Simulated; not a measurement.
**Relaxing KS**

These are results of DFT PBE, scalar-relativistic, plane waves, PAW, not measurements. Cutoff 420 eV, Γ-centred k mesh, Gaussian smearing, no spin polarisation in the final step.

The start is a random cell of KS with space group C2 (No. 5), drawn with lower limits on the distances.

```yaml
crystal:
  lattice:
    - [2.86942, -2.96221, 0.00000]
    - [2.86942, 2.96221, 0.00000]
    - [-2.80506, 0.00000, 7.87613]
  atoms:
    - { symbol: K, position: [0.25000, 0.60809, 0.67905] }
    - { symbol: K, position: [0.39191, 0.75000, 0.32095] }
    - { symbol: S, position: [0.35051, 0.39949, 0.87500] }
    - { symbol: S, position: [0.60051, 0.64949, 0.12500] }
```

Cell and atoms relax at zero pressure; the relaxation can't lower the symmetry of the start. After a coarse first stage the cell is made exact in the group found at 0.06 Å.

The zero of energy is the elements' standard structures at the same level; no fitted shifts are applied.

Task: Describe the relaxed structure.

Result: It ends in Fmm2 (No. 42). Conventional cell: a = 6.712 Å, b = 8.397 Å, c = 8.398 Å. Around K lie 4 S at 3.16 Å and 2 K at 3.36 Å (next S at 3.70 Å); around S lie 1 S at 2.16 Å.

Space group Fmm2 (No. 42). a = 6.712 Å, b = 8.397 Å, c = 8.398 Å, α = 90.00°, β = 90.00°, γ = 90.00°
```tsv
atom	site	symmetry	x	y	z
K	8c	m..	0.5000	0.7543	0.7710
S	8d	.m.	0.8391	0.0000	0.5257
```

Task: What are its volume, energy, density and gap?

Result: The volume per atom is 29.58 Å³ and the density is 2.00 g/cm³. The energy over the elements is -0.865 eV/atom. The gap on the 6×6×6 mesh is 1.19 eV.

The final run used a 6×6×6 mesh on its 4-atom cell and 0.02 eV smearing. A structure relaxed within its symmetry needn't be a true minimum. The steps took of the order of 4 core-minutes in all.

Hardware for the timed run behind this: 10 threads of Intel Xeon Platinum 8259CL (Skylake/Cascade Lake). The host was shared with other jobs. The program was a development build.
